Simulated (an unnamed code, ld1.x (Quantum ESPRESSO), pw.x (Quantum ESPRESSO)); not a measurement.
**Ag: does the ultrasoft potential hold in the solid?**

ld1.x (Quantum ESPRESSO) 7.5 input, shortened:

```
&input
   title='Ag', zed=47., rel=1, dft='PW', iswitch=3,
   config='[Kr] 4d10 5s1 5p0'
 /
 &inputp
   pseudotype=3, tm=.true., lloc=-2, rcloc=1.45,
   nlcc=.true., new_core_ps=.true., rcore=1.00,
   which_augfun='PSQ', rmatch_augfun=1.30
 /
6
5S  1  0   1.00   0.00  1.75  2.40  0.0
5S  1  0   0.00   2.70  1.75  2.40  0.0
4P  2  1   6.00   0.00  1.45  1.60  0.0
5P  3  1   0.00   0.00  1.45  1.60  0.0
4D  3  2  10.00   0.00  1.25  1.55  0.0
4D  3  2   0.00   3.60  1.25  1.55  0.0
 &test
   configts(1)='4p6 4d10 5s1 5p0'
 /
```

Atomic tests: cutoffs needed: 50 Ry and 80 Ry (the cutoffs (Ry, on a coarse ladder) from which the occupation-weighted sum of valence levels, in a spherical-Bessel basis at the reference potential, stays within 10 and 1 mRy of its value at 400 Ry); ghost test: no extra level below or beside the all-electron valence levels (s, p, d, f tested) (spherical-Bessel basis up to 400 Ry, 20 bohr box); configuration tests: 1 of 9 tests not solved or not reliable.

Crystal test: bcc Ag in pw.x 7.5, no spin, 14³ k-points, Fermi–Dirac smearing 0.01 Ry, cutoffs 100/800 Ry. The reference is all-electron LAPW (unnamed code) with the same functional, mesh and smearing; V0 and B0 come from Birch–Murnaghan fits to the pressures at five volumes. Errors are pseudo minus all-electron; Δ is the rms difference of the E(V) curves that follow from these fits, minima aligned, over ±6 % about the mean V0. Mesh and smearing are coarse, so the numbers serve the comparison and aren't converged zero-temperature values; the lattice is a test structure that the element need not adopt.

All-electron: a0 = 3.183 Å (V0 = 16.12 Å³/atom), B0 = 134.5 GPa.

**Question.** How far does the potential miss the all-electron equation of state?

**Answer.** mean pressure error (GPa): +3.55; a0 (Å): 3.211; a0 error (%): +0.88; B0 error (%): -5.6; Δ (meV/atom): 12.3. This is a poor potential for the solid. Atomic configuration tests: 1 of 9 tests not solved or not reliable.

| V (Å³/atom) | P all-electron (GPa) | P pseudo (GPa) |
| --- | --- | --- |
| 15.388 | 7.14 | 11.29 |
| 15.793 | 2.93 | 6.76 |
| 16.198 | -0.64 | 2.90 |
| 16.603 | -3.65 | -0.40 |
| 17.008 | -6.19 | -3.21 |

**Question.** At the middle volume, how do free energy and pressure move when the wave cutoff is lowered (ecutrho held at 800 Ry)?

**Answer.**

```tsv
cutoff (Ry)	shift of F (meV/atom)	shift of P (GPa)
45	+176.9	-4.96
60	+68.7	-1.98
80	+7.9	+0.05
```

The run at the middle volume (104 k-points, 10 iterations) took about 54 s on one core of a shared host (Neoverse-V2, 96 threads, 742 GiB, load 53).
